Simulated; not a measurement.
input.yaml

```yaml
crystal:
  lattice:
    - [-1.3493695251, 1.3493695251, 1.3493695251]
    - [1.3493695251, -1.3493695251, 1.3493695251]
    - [1.3493695251, 1.3493695251, -1.3493695251]
  atoms:
    - { symbol: Mn, position: [0.0, 0.0, 0.0], spin: -0.916 }
hamiltonian:
  xc: rpbe
  pseudopotentials:
    kind: paw
    paw:
      Mn: "pseudopotentials/Mn.paw"
basis:
  ecutwfc: 420
  fft_grid_basis: typed
kpoints:
  mp_grid: { grid: [18, 18, 18], shift: [0, 0, 0] }
magnetization:
  spin_polarized: true
scf:
  occupations: { method: fermi_dirac, width: 0.05 }
  lower_state_search: "off"
output:
  stress: true
```

and its output:

```
Engine: dft, aarch64-unknown-linux-gnu
Pseudopotentials: kind: paw
Pseudopotential: Mn, paw, valence charge 15, recommended cutoff 420 eV (normal) 
Functional definition: RPBE
  parameter kappa = 0.804
  parameter beta = 0.06672455060314922
  exchange = rpbe_x(kappa = kappa, mu = beta*pi^2/3)
  correlation = pbe_c(beta = beta)
Crystal: 1 atoms, lattice volume = 9.828 Å³
Basis set: ecut = 420 eV, 201 PW (Γ)
Bands: 12, of which v1, the nominal top of the filled ones, is band 8 counted from 1 (7 counted from 0)
Symmetry: 48 space group operations
Space group: Im-3m (ITA 229), of the structure as read, at distance tolerance 2.1e-5 Å
Magnetic group: BNS 229.140 (UNI 1642), of the structure as read, at distance tolerance 2.1e-5 Å
k-points: 195 of 5832
Non-local potential: Mn, projectors of the file, l = 0: 3, l = 1: 2, l = 2: 3, l = 3: 1
PAW form: soft (Blöchl's): semilocal exchange-correlation on the pseudo side does not see the compensation charge
PAW frozen core: Mn, regenerated for the run's functional, and the local potential with it (the file was generated under x = pbe(κ = 0.804, μ = 0.2195149727645171), c = pbe(β = 0.06672455060314922))
PAW one-centre angular grid: Mn, 590 points (default); XC on 64 Gauss nodes
Initial density: superposition of atomic densities (chi_scale 0.1, normalization cell)
Starting moments: Σ|m| = 0.916 μB on 1 of 1 site
Initial wavefunctions: pseudopotential atomic-orbital guess
Functional: x = rpbe, c = pbe(β = 0.06672455060314922)
SCF iter   1: F=—  HF=-3903.450224 eV  |F-HF|=—  |Δ(HF+E_count)|=         —  Δρ=9.14e-2 (↑5.14e-2 ↓9.14e-2)  dr2=1.18e0  dr2_m=7.07e-2  M=-0.631 μB ∫|m|=0.631 μB  β_m=0.30  ethr=3.10e-3  ⟨swp⟩=3.9  Hψ=21646  notcnv=0
SCF iter   2: F=—  HF=-3903.153853 eV  |F-HF|=—  |Δ(HF+E_count)|=   2.96e-1  Δρ=2.32e-2 (↑2.32e-2 ↓2.00e-2)  dr2=2.47e-2  dr2_m=1.72e-2  M=-0.669 μB ∫|m|=0.670 μB  β_m=0.30  ethr=3.10e-3  ⟨swp⟩=3.3  Hψ=11933  notcnv=0  defer=18
SCF iter   3: F=—  HF=-3903.152460 eV  |F-HF|=—  |Δ(HF+E_count)|=   1.39e-3  Δρ=1.76e-2 (↑1.76e-2 ↓1.37e-2)  dr2=9.46e-3  dr2_m=1.13e-2  M=-0.653 μB ∫|m|=0.656 μB  β_m=0.30  ethr=1.64e-4  ⟨swp⟩=2.0  Hψ=6505  notcnv=0  defer=18
SCF iter   4: F=—  HF=-3903.154362 eV  |F-HF|=—  |Δ(HF+E_count)|=   1.90e-3  Δρ=9.72e-3 (↑9.72e-3 ↓8.81e-3)  dr2=1.76e-4  dr2_m=7.69e-3  M=-0.640 μB ∫|m|=0.644 μB  β_m=0.30  ethr=6.31e-5  ⟨swp⟩=3.4  Hψ=9634  notcnv=0  defer=18
SCF iter   5: F=—  HF=-3903.156545 eV  |F-HF|=—  |Δ(HF+E_count)|=   2.18e-3  Δρ=8.21e-3 (↑8.21e-3 ↓7.33e-3)  dr2=1.12e-4  dr2_m=5.42e-3  M=-0.627 μB ∫|m|=0.633 μB  β_m=0.30  ethr=1.17e-6  ⟨swp⟩=2.2  Hψ=6534  notcnv=0  defer=18
SCF iter   6: F=—  HF=-3903.157864 eV  |F-HF|=—  |Δ(HF+E_count)|=   1.32e-3  Δρ=6.66e-3 (↑6.66e-3 ↓6.58e-3)  dr2=1.12e-6  dr2_m=3.94e-3  M=-0.617 μB ∫|m|=0.623 μB  β_m=0.30  ethr=7.45e-7  ⟨swp⟩=1.6  Hψ=6255  notcnv=0  defer=18
SCF iter   7: F=—  HF=-3903.158672 eV  |F-HF|=—  |Δ(HF+E_count)|=   8.08e-4  Δρ=5.76e-3 (↑5.74e-3 ↓5.76e-3)  dr2=2.13e-7  dr2_m=2.97e-3  M=-0.607 μB ∫|m|=0.614 μB  β_m=0.30  ethr=6.67e-10  ⟨swp⟩=5.1  Hψ=17910  notcnv=0
Mixer restart at iter 7: flushing history
spin-set hold released at iteration 7 (site moments contracting): the magnetisation degrees of freedom join the quasi-Newton model from the next iteration; the mixer history was flushed
SCF iter   8: F=—  HF=-3903.159188 eV  |F-HF|=—  |Δ(HF+E_count)|=   5.16e-4  Δρ=5.05e-3 (↑5.03e-3 ↓5.05e-3)  dr2=3.59e-7  dr2_m=2.29e-3  M=-0.598 μB ∫|m|=0.606 μB  β_m=0.34  ethr=6.67e-10  ⟨swp⟩=5.0  Hψ=17270  notcnv=0
SCF iter   9: F=—  HF=-3903.160154 eV  |F-HF|=—  |Δ(HF+E_count)|=   9.67e-4  Δρ=3.17e-3 (↑3.08e-3 ↓3.17e-3)  dr2=1.13e-6  dr2_m=8.77e-4  M=-0.566 μB ∫|m|=0.576 μB  β_m=0.47  ethr=1.42e-9  ⟨swp⟩=3.0  Hψ=10967  notcnv=0  defer=18
SCF iter  10: F=—  HF=-3903.160637 eV  |F-HF|=—  |Δ(HF+E_count)|=   4.82e-4  Δρ=1.52e-3 (↑1.52e-3 ↓1.19e-3)  dr2=9.18e-6  dr2_m=1.65e-4  M=-0.525 μB ∫|m|=0.535 μB  β_m=0.88  ethr=1.42e-9  ⟨swp⟩=3.0  Hψ=9843  notcnv=0  defer=18
SCF iter  11: F=—  HF=-3903.161044 eV  |F-HF|=—  |Δ(HF+E_count)|=   4.07e-4  Δρ=1.90e-3 (↑1.04e-3 ↓1.90e-3)  dr2=5.20e-4  dr2_m=1.94e-5  M=-0.478 μB ∫|m|=0.487 μB  β_m=0.60  ethr=1.42e-9  ⟨swp⟩=3.5  Hψ=12232  notcnv=0  defer=18
SCF iter  12: F=—  HF=-3903.160906 eV  |F-HF|=—  |Δ(HF+E_count)|=   1.39e-4  Δρ=8.78e-5 (↑5.79e-5 ↓8.78e-5)  dr2=1.36e-7  dr2_m=4.45e-7  M=-0.469 μB ∫|m|=0.476 μB  β_m=0.70  ethr=1.42e-9  ⟨swp⟩=3.3  Hψ=11919  notcnv=0  defer=18
iter 13 did not close the SCF: its close was put off for a magnetic moment that had not settled (scf_convergence_deferred on its scf_iter line)
SCF iter  13: F=-3903.160906 eV  HF=-3903.160906 eV  |F-HF|=5.41e-8  |Δ(HF+E_count)|=   4.57e-7  Δρ=2.17e-5 (↑2.17e-5 ↓2.07e-5)  dr2=1.36e-9  dr2_m=3.98e-8  M=-0.470 μB ∫|m|=0.478 μB  β_m=0.85  ethr=6.67e-10  ⟨swp⟩=4.1  Hψ=15024  notcnv=0
iter 14 did not close the SCF: its close was put off for a magnetic moment that had not settled (scf_convergence_deferred on its scf_iter line)
SCF iter  14: F=-3903.160906 eV  HF=-3903.160906 eV  |F-HF|=3.98e-10  |Δ(HF+E_count)|=   8.50e-8  Δρ=3.97e-6 (↑3.97e-6 ↓3.38e-6)  dr2=3.53e-11  dr2_m=1.21e-9  M=-0.470 μB ∫|m|=0.478 μB  β_m=0.89  ethr=9.04e-12  ⟨swp⟩=1.7  Hψ=15149  notcnv=0
SCF iter  15: F=-3903.160906 eV  HF=-3903.160906 eV  |F-HF|=2.68e-11  |Δ(HF+E_count)|=   1.80e-9  Δρ=9.11e-7 (↑9.11e-7 ↓8.84e-7)  dr2=3.60e-13  dr2_m=7.22e-11  M=-0.470 μB ∫|m|=0.478 μB  ethr=1.00e-12  ⟨swp⟩=1.0  Hψ=13805  notcnv=0
SCF 1 converged in 15 iterations: F = -3903.160906 eV  dr2 = 3.60e-13
SCF converged after 15 iterations
Magnetization: -0.4703 μB (7.2648 up, 7.7352 down)
Absolute magnetization: 0.4781 μB (∫|ρ↑−ρ↓|, with the PAW one-centre terms)
Spin contamination: 0.0017 ħ² per cell (⟨S²⟩ above its minimum at these occupations)
Per-site moments (μB) at R_I (Å): [(-0.4628160064567966, 0.9640853374590435)]
Free energy (F): -3903.160906 eV
Harris-Foulkes:  -3903.160906 eV  (|F-HF|=2.68e-11)
Internal energy: -3903.146156 eV  (E = F + TS)
E sigma→0 (E₀):  -3903.153531 eV
Entropy (-TS):   -0.014750 eV (-14.750 meV/atom)
Fermi energy:    23.058579 eV
--- Per-component energies (eV) ---
  E_band       = -124.817395
  E_kinetic    = 311.169363
  E_local      = -1465.238265  (includes V_loc(G=0)·N_el)
  E_nonlocal   = 235.491196
  E_hartree    = 617.724157
  E_xc         = -117.009344
  E_vxc        = -149.891669  (∫ρ·V_xc dr)
  E_paw        = -1300.727047  (= ΣΔE_a)
  E_vpaw       = -291.796322  (= ΣTr[D̂ρ^β])
  E_aug_tail   = -0.000012  (compensation charges beyond the density's cutoff)
  E_ewald      = -2184.506517
  E_core_change = -0.049688  (= ΣΔE_core)
  E_smearing   = -0.014750  (= −TS)
  E_closure    = -0.000000  (closes the sum)
  Σ components = -3903.160906   (vs F -3903.160906, Δ=0.00e0)
--- Stress (GPa, compression-positive) ---
       39.265413       0.000000       0.000000
        0.000000      39.265413      -0.000000
        0.000000      -0.000000      39.265413
  P = ⅓ Tr σ = 39.2654 GPa (392.654 kbar)
```

Cost: the RPBE equation of state behind this took 2.7 s of wall time on 2 threads of Arm Neoverse V2. The host was shared, and the program was a development build.
